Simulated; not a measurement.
# H-SiSi-Cl chair monolayer in a perpendicular field, part 2 of 4

What dipole does a perpendicular field induce in the H-SiSi-Cl chair monolayer, and does the gap follow? A positive field points along +c.

Plane-wave DFT, PBEsol-D3(BJ), built-in PAW (the session's first sound run).

So far. Step 2 (Relaxation): The lattice constant a goes from 3.663 to 3.854 Å.

## (3) Single point, field 0

A sawtooth potential applies the field, turning back in the middle of the vacuum. With the dipole correction the typed value is the field outside the slab. The induced dipole is small, so the SCF threshold is tight.

The cell differs from the one that the last finished run ended in (c 32.380 → 22.302 Å).

Contents of input.yaml:

```yaml
crystal:
  lattice:
    - [3.853548396, 0.0, 0.0]
    - [-1.926774198, 3.3372708056, 0.0]
    - [0.0, 0.0, 22.3023872307]
  atoms:
    - { symbol: Cl, position: [0.6666666667, 0.3333333333, 0.4035442443] }
    - { symbol: Si, position: [0.6666666667, 0.3333333333, 0.4959889119] }
    - { symbol: Si, position: [0.3333333333, 0.6666666667, 0.5288695363] }
    - { symbol: H, position: [0.3333333333, 0.6666666667, 0.5964557557] }
kpoints:
  mp_grid: { grid: [18, 18, 1] }
  band_path:
    path: [[0, 0, 0], [0.5, 0, 0], [0.33333333, 0.33333333, 0], [0, 0, 0]]
    npoints: 16
hamiltonian:
  xc: pbesol
  dispersion: d3bj
scf:
  occupations: { method: fermi_dirac, width: 0.05 }
  convergence: { dr2_threshold: 1.0e-10 }
efield:
  axis: 3
  dipole_correction: true
  ramp_position: 0.97
  ramp_width: 0.06
  amplitude: 0
output:
  dos: { projected: true, e_range: [-6, 5] }
  bader: true
  write_potential: true
  write_density: true
  volumetric_format: npy
  elf: true
```

Started as:

```bash
> dft run input.yaml --threads 2 --pin off --max-ram 3072MiB --backend cpu --events-out ev --progress --plain --runs-dir out
```

Numbers of over 12 decimals in the logs are rounded to 6 here.

The program printed:

```text
[...]
Crystal: 4 atoms, lattice volume = 286.816 Å³
Basis set: ecut = 420 eV, 5631 PW (Γ)
Bands: 12, of which v1, the nominal top of the filled ones, is band 8 counted from 1 (7 counted from 0)
Symmetry: 6 space group operations
[...]
k-points: 37 of 324 (time reversal used)
[...]
SCF iter   1: F=—  HF=-2321.001994 eV  |F-HF|=—  |Δ(HF+E_count)|=         —  Δρ=2.22e-3  dr2=3.80e-2  ethr=1.77e-3  p=0.109 e·Å  D=6.88e-2 V/Å  ΔV_dip=-1.54 eV  dr2_dipole=6.32e-3  V_vac-E_F(+/−)=3.78/5.32 eV  ⟨swp⟩=8.7  Hψ=4052  notcnv=0
efield: sawtooth ramp at fractional position 0.9700 (set: `efield.ramp_position`, or a place that a band, a saddle search or an elastic batch's reference lends), width 0.0600; the density the first Hamiltonian is built on has a dipole p = 0.109 e·Å; the dipole correction subtracts the counter field D = 6.88e-2 V/Å, which shifts the + side's vacuum level by -1.54 eV against the − side's; the planar-averaged density in the ramp window peaks in size at 3.2e-6 e/Å³
[...]
SCF iter   2: F=—  HF=-2321.011466 eV  |F-HF|=—  |Δ(HF+E_count)|=   9.47e-3  Δρ=2.10e-3  dr2=8.07e-2  ethr=2.38e-4  p=0.038 e·Å  D=2.42e-2 V/Å  ΔV_dip=-0.54 eV  dr2_dipole=1.83e-2  V_vac-E_F(+/−)=4.15/4.69 eV  ⟨swp⟩=4.7  Hψ=1288  notcnv=0
[...]
SCF iter  10: F=-2320.995246 eV  HF=-2320.995246 eV  |F-HF|=3.05e-11  |Δ(HF+E_count)|=  1.75e-10  Δρ=7.03e-8  dr2=1.20e-11  ethr=1.00e-12  p=0.077 e·Å  D=4.84e-2 V/Å  ΔV_dip=-1.08 eV  dr2_dipole=3.31e-14  V_vac-E_F(+/−)=3.95/5.03 eV  ⟨swp⟩=4.8  Hψ=1631  notcnv=0
SCF 1 converged in 10 iterations: F = -2320.995246 eV  dr2 = 1.20e-11
[...]
NSCF: frozen V_eff on 49 k-points
efield: sawtooth ramp at fractional position 0.9700 (kept from the solve that this one continues, or follows in the run), width 0.0600; the density the first Hamiltonian is built on has a dipole p = 0.077 e·Å; the dipole correction subtracts the counter field D = 4.84e-2 V/Å, which shifts the + side's vacuum level by -1.08 eV against the − side's; the planar-averaged density in the ramp window peaks in size at 8.3e-7 e/Å³
[...]
SCF converged after 10 iterations
Free energy (F): -2320.995246 eV
[...]
Internal energy: -2320.995246 eV  (E = F + TS)
E sigma→0 (E₀):  -2320.995246 eV
Fermi energy:    -2.141243 eV
Dipole field:    D = 0.048361 V/Å  (p = 0.076655 e·Å, saw-weighted, corrected)
Work function:   Φ+ = 3.9524 eV   Φ− = 5.0310 eV
Levels:          The Fermi level and band energies are counted from a zero that moves with the ramp; work functions are not
[...]
--- Band table (eV; the first three rows and the last of 37) ---
  k-point 0: bands = [... 4 lower, -5.4307, -5.4307, -3.0114, -3.0114, -1.2026, 0.6591, 0.6591, 0.7291]
  k-point 1: bands = [... 4 lower, -5.5015, -5.4483, -3.2913, -3.0731, -1.0025, 0.5996, 0.7910, 0.8454]
  k-point 2: bands = [... 4 lower, -5.7051, -5.4987, -3.8546, -3.2316, -0.7060, 0.4741, 1.1556, 1.1917]
  k-point 36: bands = [... 4 lower, -7.0158, -6.9514, -5.4500, -5.2631, 0.4435, 1.1820, 2.0556, 3.4519]
--- Bader charges: 4 sites ---
  site symbol  charge [e]  shift [e]
     0     Cl     -0.7238     0.0042
     1     Si      0.6899     0.0013
     2     Si      0.6418     0.0091
     3      H     -0.6080     0.0036
  estimated error of the sums over rays = 3.7e-4 e
```

Wall time 37 s (2 threads of AMD EPYC 9R45, shared host); peak memory 0.53 GiB.

Reading the cycles: dr2 is the Hartree energy of the density residual (eV), the measure of convergence; HF is the Harris–Foulkes estimate of the energy, which meets the free energy F at convergence.

Numbers from this step:

| Quantity | Value |
| --- | --- |
| dipole along the normal | 0.07665 e·Å |
| gap along the path | 1.783 eV |
| smallest direct gap along the path | 1.809 eV |
| step between the vacuum levels | -1.079 eV |
| ionisation energy, upper face | 4.822 eV |
| electron affinity, upper face | 3.039 eV |
| ionisation energy, lower face | 5.901 eV |
| gap, the smaller of path and mesh | 1.783 eV |

Running mean over a fixed 2.5 Å (it still follows the layers) of the planar mean; the ramp of the sawtooth is left out. The electron's electrostatic potential energy less the Fermi level by z:

```csv
z (Å),electron's electrostatic potential energy less the Fermi level (eV)
3,5.03
4,5.03
5,5.03
6,5.02
7,4.75
8,1.93
9,0.00681
10,-3.43
11,-6.45
12,-5.96
13,-0.491
14,3.03
15,3.85
16,3.95
17,3.95
18,3.95
19,3.95
```

The density of states has structure finer than the step of the table below, so its rows give means over 0.25 eV, whole bins alone (the curve runs from -6 to 2.57 eV). Peaks (eV: height): -5.200: 6.19, -4.730: 14.0, -4.320: 5.59, -3.850: 3.65, -3.300: 8.50, 2.410: 3.57.

Density of states against energy, zero at the Fermi level of the run, which the smearing sets inside the gap; means over each step:

```csv
energy (eV),density of states (states/eV a cell)
-5.75,0
-5.50,0.441
-5.25,3.75
-5.00,1.88
-4.75,5.12
-4.50,3.66
-4.25,2.76
-4.00,2.30
-3.75,2.46
-3.50,2.34
-3.25,4.55
-3.00,2.05
-2.75,1.57
-2.50,1.42
-2.25,1.49
-2.00,1.75
-1.75,1.03
-1.50,0.745
-1.25,0.583
-1.00,0.429
-0.75,0.00390
-0.50,0
-0.25,0
0.00,0
0.25,0
0.50,0
0.75,0
1.00,0.612
1.25,1.09
1.50,1.55
1.75,1.16
2.00,1.08
2.25,2.56
```

Projected DOS per atom over height of the atomic layer and energy from the Fermi level. Layers: Cl Si Si H from below.

Values in states/eV, 22 rows by 4 columns, each cell a mean:
```
0.45 1.22 0.32 0.07
0.12 0.53 0.29 0.07
0.08 0.63 0.46 0.10
0.03 0.43 0.38 0.03
0.00 0.04 0.04 0.00
0.00 0.00 0.00 0.00
0.00 0.00 0.00 0.00
0.00 0.00 0.00 0.00
0.01 0.02 0.03 0.00
0.09 0.18 0.25 0.00
0.17 0.24 0.35 0.00
0.46 0.39 0.62 0.00
0.59 0.29 0.55 0.01
0.81 0.19 0.48 0.04
1.49 0.17 0.56 0.26
2.28 0.40 0.49 0.29
1.48 0.62 0.31 0.05
1.17 0.60 0.64 0.34
2.00 0.86 1.04 0.45
0.97 0.72 0.63 0.15
0.66 0.42 0.41 0.13
0.00 0.00 0.00 0.00
```
Columns: height of the atomic layer (Å) from 9 to 13.3 (not evenly spaced); rows upwards: energy from the Fermi level (eV) from -5.96 to 2.5.

Electronic bands along the path, in eV, zero at the Fermi level of the run, which the smearing sets inside the gap:

```
  point  band 5  band 6  band 7  band 8  band 9  band 10  band 11  band 12
      Γ   -3.29   -3.29   -0.87   -0.87    0.94     2.80     2.80     2.87
halfway   -4.28   -3.58   -2.91   -1.59    1.34     2.65     3.80     4.73
      M   -4.74   -3.85   -3.42   -2.02    0.91     2.13     3.78     5.47
halfway   -4.74   -4.40   -3.35   -2.73    2.30     2.65     3.79     4.45
      K   -4.87   -4.81   -3.31   -3.12    2.58     3.32     4.20     5.59
halfway   -4.45   -3.86   -2.95   -2.19    2.24     3.03     3.68     3.99
      Γ   -3.29   -3.29   -0.87   -0.87    0.94     2.80     2.80     2.87
```

The electronic bands as a text plot (rows in eV, shown from -8.4 to 2.9 only):

```
    2.6 |++++++++++++++++          + +++++++++++       ++++++++++
    2.2 |                ++++++++++++           +++++++++
    1.7 |    ++++                +                       +++
    1.2 | +++    ++++++++      ++                           ++++
    0.8 |+               ++++++                                 +
    0.3 |
   -0.2 |
   -0.6 |*                                                      *
   -1.1 | ******                                          ******
   -1.6 |   *   ******                                 ***  *
   -2.0 |    ***      **********                    ***   **
   -2.5 |       ***             ****             ***   ***
   -3.0 |          ***              *******************
   -3.4 |***************************************       **********
   -3.9 |      **     ************               ***********
   -4.4 |****************         ***        ****  **************
   -4.9 |          ***   *****************************
   -5.3 |             *************************
   -5.8 |
   -6.3 |
   -6.7 |************                               *************
   -7.2 |            ****                       ****
   -7.7 |                ***                 ***
   -8.1 |                   *****************
         Γ                   M           K                      Γ
```

Electrostatic potential energy in the ca plane at fractional y = 0.333, with atoms of Cl and Si within 0.2 Å of it. With pseudopotentials it is smooth inside the atoms' cores, unlike the true potential.

Values in eV, 6 rows by 16 columns, each cell a mean:
```
  3   3   3   1 -13  -6 -16  -7   1   2   2   2   2   2   2   2
  3   3   2  -4 -43 -25 -43 -23   0   2   2   2   2   2   2   2
  3   3   2  -3 -38 -20 -39 -19   0   2   2   2   2   2   2   2
  3   3   3   2  -4  -2  -8  -5   0   2   2   2   2   2   2   2
  3   3   3   3   2   1  -1  -5   0   2   2   2   2   2   2   2
  3   3   3   3   2   1  -2  -4   0   2   2   2   2   2   2   2
```
Columns run along c (16.0 Å, from fractional 0.20 to 0.92 of the cell; values clipped at the 3rd and 97th percentile), rows up along a (3.9 Å). Atoms in or near the plane, at fractional coordinates: Cl at (0.40, 0.67), Si at (0.50, 0.67).

ELF in the ca plane at fractional y = 0.333, with atoms of Cl and Si within 0.2 Å of it. It is the smooth field of the valence electrons, not physical close to the nuclei.

Values, 6 rows by 16 columns, each cell a mean:
```
0.00 0.00 0.00 0.00 0.00 0.21 0.80 0.78 0.45 0.80 0.43 0.08 0.03 0.00 0.00 0.00
0.00 0.00 0.00 0.00 0.01 0.30 0.79 0.65 0.56 0.38 0.30 0.02 0.00 0.00 0.00 0.00
0.00 0.00 0.00 0.00 0.01 0.29 0.82 0.74 0.54 0.50 0.35 0.02 0.00 0.00 0.00 0.00
0.00 0.00 0.00 0.00 0.00 0.16 0.71 0.69 0.38 0.83 0.45 0.17 0.09 0.00 0.00 0.00
0.00 0.00 0.00 0.00 0.00 0.01 0.12 0.12 0.17 0.64 0.40 0.56 0.41 0.03 0.00 0.00
0.00 0.00 0.00 0.00 0.00 0.04 0.28 0.27 0.22 0.71 0.42 0.46 0.32 0.02 0.00 0.00
```
Columns run along c (16.0 Å, from fractional 0.09 to 0.81 of the cell), rows up along a (3.9 Å). Atoms in or near the plane, at fractional coordinates: Cl at (0.40, 0.67), Si at (0.50, 0.67).

Valence density in the ca plane at fractional y = 0.333, with atoms of Cl and Si within 0.2 Å of it. It is the smooth field of the valence electrons, not physical close to the nuclei.

Ten steps, logarithmic in the rise over the least value, from '0' (0.0 e/Å³) to '9' (1.7 e/Å³), each cell a mean:
```
00000000000000013567765566665321100000000000
00000000000000024799987666765321000000000000
00000000000000135898998754665311000000000000
00000000000000136898998754565310000000000000
00000000000000025799987666765321000000000000
00000000000000013578765566765321100000000000
00000000000000002345443456665432110000000000
00000000000000000122222345555433210000000000
00000000000000000122222345555433210000000000
00000000000000001344433456655432110000000000
```
Columns run along c (16.0 Å, from fractional 0.09 to 0.81 of the cell), rows up along a (3.9 Å). Atoms in or near the plane, at fractional coordinates: Cl at (0.40, 0.67), Si at (0.50, 0.67).

The gap is 1.78 eV, with the valence edge 4.82 eV and the conduction edge 3.04 eV under the upper vacuum level.

## (4) Single point, field 0.05 V/Å

input.yaml: that of step 3 with these lines changed.

```diff
@@ -26,6 +26,4 @@
   ramp_width: 0.06
-  amplitude: 0
+  amplitude: 0.05
 output:
-  dos: { projected: true, e_range: [-6, 5] }
-  bader: true
   write_potential: true
@@ -33,2 +31 @@
   volumetric_format: npy
-  elf: true
```

The program printed:

```text
[...]
Crystal: 4 atoms, lattice volume = 286.816 Å³
Basis set: ecut = 420 eV, 5631 PW (Γ)
Bands: 12, of which v1, the nominal top of the filled ones, is band 8 counted from 1 (7 counted from 0)
Symmetry: 6 space group operations
[...]
k-points: 37 of 324 (time reversal used)
[...]
--- Band table (eV; the first three rows and the last of 37) ---
  k-point 0: bands = [... 4 lower, -5.4539, -5.4539, -3.0203, -3.0203, -1.2097, 0.6516, 0.6516, 0.7585]
  k-point 1: bands = [... 4 lower, -5.5241, -5.4714, -3.3005, -3.0821, -1.0096, 0.5962, 0.7835, 0.8728]
  k-point 2: bands = [... 4 lower, -5.7259, -5.5215, -3.8650, -3.2410, -0.7131, 0.4725, 1.1481, 1.2280]
  k-point 36: bands = [... 4 lower, -7.0344, -6.9614, -5.4685, -5.2764, 0.4369, 1.1800, 2.0558, 3.4445]
[key lines of the parts left out:]
SCF converged after 11 iterations
Free energy (F): -2320.999494 eV
Fermi energy:    -2.149155 eV
Dipole field:    D = 0.058859 V/Å  (p = 0.093294 e·Å, saw-weighted, corrected)
```

The job ended after 8.2 s (2 threads; peak memory 0.52 GiB; 13 s of CPU time).

The dipole is 0.0933 e·Å, 0.0166 e·Å from its value without field, and the gap 1.785 eV.

## (5) Single point, field -0.05 V/Å

input.yaml: that of step 4 with these lines changed.

```diff
@@ -26,3 +26,3 @@
   ramp_width: 0.06
-  amplitude: 0.05
+  amplitude: -0.05
 output:
```

The program printed:

```text
[...]
Crystal: 4 atoms, lattice volume = 286.816 Å³
Basis set: ecut = 420 eV, 5631 PW (Γ)
Bands: 12, of which v1, the nominal top of the filled ones, is band 8 counted from 1 (7 counted from 0)
Symmetry: 6 space group operations
[...]
k-points: 37 of 324 (time reversal used)
[...]
--- Band table (eV; the first three rows and the last of 37) ---
  k-point 0: bands = [... 4 lower, -5.4077, -5.4077, -3.0026, -3.0026, -1.1957, 0.6664, 0.6664, 0.6920]
  k-point 1: bands = [... 4 lower, -5.4790, -5.4254, -3.2822, -3.0641, -0.9956, 0.6005, 0.7983, 0.8120]
  k-point 2: bands = [... 4 lower, -5.6845, -5.4761, -3.8443, -3.2224, -0.6992, 0.4739, 1.1463, 1.1629]
  k-point 36: bands = [... 4 lower, -6.9973, -6.9417, -5.4316, -5.2498, 0.4498, 1.1836, 2.0549, 3.4590]
[key lines of the parts left out:]
SCF converged after 11 iterations
Free energy (F): -2320.991829 eV
Fermi energy:    -2.133485 eV
Dipole field:    D = 0.037857 V/Å  (p = 0.060005 e·Å, saw-weighted, corrected)
```

Run time: 18 s. Hardware: 2 threads; peak memory 0.55 GiB; 13 s of CPU time.

The dipole is 0.0600 e·Å, -0.0166 e·Å from its value without field, and the gap 1.781 eV.

## (6) Single point, field 0.1 V/Å

input.yaml: that of step 5 with these lines changed.

```diff
@@ -26,3 +26,3 @@
   ramp_width: 0.06
-  amplitude: -0.05
+  amplitude: 0.1
 output:
```

The program printed:

```text
[...]
Crystal: 4 atoms, lattice volume = 286.816 Å³
Basis set: ecut = 420 eV, 5631 PW (Γ)
Bands: 12, of which v1, the nominal top of the filled ones, is band 8 counted from 1 (7 counted from 0)
Symmetry: 6 space group operations
[...]
k-points: 37 of 324 (time reversal used)
[...]
--- Band table (eV; the first three rows and the last of 37) ---
  k-point 0: bands = [... 4 lower, -5.4774, -5.4774, -3.0294, -3.0294, -1.2170, 0.6440, 0.6440, 0.7811]
  k-point 1: bands = [... 4 lower, -5.5470, -5.4947, -3.3099, -3.0913, -1.0170, 0.5913, 0.7759, 0.8944]
  k-point 2: bands = [... 4 lower, -5.7469, -5.5445, -3.8755, -3.2505, -0.7205, 0.4694, 1.1404, 1.2562]
  k-point 36: bands = [... 4 lower, -7.0532, -6.9718, -5.4872, -5.2896, 0.4300, 1.1776, 2.0556, 3.4369]
[key lines of the parts left out:]
SCF converged after 12 iterations
Free energy (F): -2321.004575 eV
Fermi energy:    -2.157248 eV
Dipole field:    D = 0.069346 V/Å  (p = 0.109916 e·Å, saw-weighted, corrected)
```

Run time: 8.7 s. Hardware: 2 threads; peak memory 0.54 GiB.

The dipole is 0.110 e·Å, 0.0333 e·Å from its value without field, and the gap 1.787 eV.

## (7) Single point, field 0.2 V/Å

input.yaml: that of step 6 with these lines changed.

```diff
@@ -26,3 +26,3 @@
   ramp_width: 0.06
-  amplitude: 0.1
+  amplitude: 0.2
 output:
```

The program printed:

```text
[...]
Crystal: 4 atoms, lattice volume = 286.816 Å³
Basis set: ecut = 420 eV, 5631 PW (Γ)
Bands: 12, of which v1, the nominal top of the filled ones, is band 8 counted from 1 (7 counted from 0)
Symmetry: 6 space group operations
[...]
k-points: 37 of 324 (time reversal used)
[...]
--- Band table (eV; the first three rows and the last of 37) ---
  k-point 0: bands = [... 4 lower, -5.5249, -5.5249, -3.0480, -3.0480, -1.2323, 0.6282, 0.6282, 0.8067]
  k-point 1: bands = [... 4 lower, -5.5934, -5.5421, -3.3291, -3.1101, -1.0324, 0.5786, 0.7601, 0.9191]
  k-point 2: bands = [... 4 lower, -5.7895, -5.5913, -3.8969, -3.2699, -0.7360, 0.4597, 1.1246, 1.2897]
  k-point 36: bands = [... 4 lower, -7.0912, -6.9938, -5.5247, -5.3161, 0.4154, 1.1721, 2.0539, 3.4211]
[key lines of the parts left out:]
SCF converged after 11 iterations
Free energy (F): -2321.017228 eV
Fermi energy:    -2.173896 eV
Dipole field:    D = 0.090307 V/Å  (p = 0.143140 e·Å, saw-weighted, corrected)
```

Wall time 10 s (2 threads); peak memory 0.54 GiB.

The dipole is 0.143 e·Å, 0.0665 e·Å from its value without field, and the gap 1.791 eV.

## (8) Atoms held, field 0.3 V/Å

input.yaml: that of step 7 with these lines changed.

```diff
@@ -26,4 +26,6 @@
   ramp_width: 0.06
-  amplitude: 0.2
+  amplitude: 0.3
 output:
+  dos: { projected: true, e_range: [-6, 5] }
+  bader: true
   write_potential: true
@@ -31 +33,2 @@
   volumetric_format: npy
+  elf: true
```

The program printed:

```text
[...]
Crystal: 4 atoms, lattice volume = 286.816 Å³
Basis set: ecut = 420 eV, 5631 PW (Γ)
Bands: 12, of which v1, the nominal top of the filled ones, is band 8 counted from 1 (7 counted from 0)
Symmetry: 6 space group operations
[...]
k-points: 37 of 324 (time reversal used)
[...]
k-point 2: bands = [... 4 lower, -5.8329, -5.6390, -3.9188, -3.2899, -0.7527, 0.4458, 1.1081, 1.2791]
  k-point 36: bands = [... 4 lower, -7.1297, -7.0173, -5.5627, -5.3423, 0.3996, 1.1652, 2.0507, 3.4045]
--- Bader charges: 4 sites ---
  site symbol  charge [e]  shift [e]
     0     Cl     -0.7354     0.0042
     1     Si      0.6687     0.0030
     2     Si      0.6622     0.0108
     3      H     -0.5954     0.0036
  estimated error of the sums over rays = 3.5e-4 e
[key lines of the parts left out:]
SCF converged after 12 iterations
Free energy (F): -2321.033201 eV
Fermi energy:    -2.191211 eV
Dipole field:    D = 0.111239 V/Å  (p = 0.176318 e·Å, saw-weighted, corrected)
```

Elapsed: 37 s, on 2 threads; peak memory 0.54 GiB.

The dipole is 0.176 e·Å, 0.0997 e·Å from its value without field, and the gap 1.795 eV.

(Continued in part 3 of 4.)

[Logs are printed without paths, hosts, clocks, repeated set-up lines and the standing remarks that a program may print on its own settings, such as how far it seeks lower states.]

[Hosts, paths, dates, database ids (printed as entryN), source tags and the programs' standing remarks are cut or masked in the printed files.]

[Maps of the electrostatic potential energy from the program leave out the sawtooth potential of an applied field or a dipole correction, so their vacuum need not be flat; planar profiles and work functions include it.]

[The density of states shown here was stored with 400 of the rows of the run's finer table, so its peaks can read low, often by over a quarter, or be missed, and its means over a window can be off by a tenth or more.]
